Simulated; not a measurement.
**La2MgPd2, a known structure type with other elements, at an estimated volume**

```yaml
crystal:
  lattice:
    - [8.05554, 0.00000, 0.00000]
    - [0.00000, 8.05554, 0.00000]
    - [0.00000, 0.00000, 4.03046]
  atoms:
    - { symbol: Pd, position: [0.38050, 0.88050, 0.00000] }
    - { symbol: Pd, position: [0.11950, 0.38050, 0.00000] }
    - { symbol: Pd, position: [0.61950, 0.11950, 0.00000] }
    - { symbol: Pd, position: [0.88050, 0.61950, 0.00000] }
    - { symbol: La, position: [0.17368, 0.67368, 0.50000] }
    - { symbol: La, position: [0.32632, 0.17368, 0.50000] }
    - { symbol: La, position: [0.82632, 0.32632, 0.50000] }
    - { symbol: La, position: [0.67368, 0.82632, 0.50000] }
    - { symbol: Mg, position: [0.00000, 0.00000, 0.00000] }
    - { symbol: Mg, position: [0.50000, 0.50000, 0.00000] }
```

Single point with r2SCAN, no spin polarisation. Cutoff 500 eV, PAW datasets, 4×4×8 Γ-centred k mesh, fermi-dirac filling (width 0.1 eV).

(1) Which element gives electrons and which takes them?

(2) Describe some of the short contacts.

(3) What happens at the Fermi level?

(4) Where is the largest force?

(5) Is the cell too large or too small?

(6) Is it stable against the elements?

Origin: a known structure type with other elements, at an estimated volume, so it need not be a known compound. Caveats: f levels without a U or exact exchange are poorly placed.

## Answers

(1) Bader charges in e: La +1.36, Mg +0.58, Pd -1.65. In the mean La gives up most and Pd takes most.

(2) Pd–Pd at 2.72 Å: least valence density 0.32 e/Å³ and ELF 0.20 there. Pd–La at 3.10 Å: least valence density 0.20 e/Å³ and ELF 0.17 there. Pd–Mg at 3.21 Å: least valence density 0.11 e/Å³ and ELF 0.31 there. Both are smooth PAW fields, read partly inside the augmentation spheres.

(3) It is a metal, with about 7.4 states/eV a cell as the mean within 0.25 eV of the Fermi level, mostly La d (63 %).

(4) The largest is on Pd3 (and as large on other atoms): 0.60 eV/Å, components (0.42, 0.42, 0.00). It makes 180° with the line to a nearest neighbour, Pd1 at 2.72 Å, pointing away from it.

(5) The pressure is -1.9 GPa (compression positive), so with the atoms held at these fractions the cell would first shrink.

(6) -0.72 eV an atom against the elements' usual phases (free molecules for gases, crystals otherwise, with no correction for O₂ or N₂), so it is bound against them; other compounds may still compete. Relaxing would lower it.

Time and hardware: the run behind this (10 atoms in its input) took 3.3 min of wall time on one thread (processor not recorded). The program was a development build.
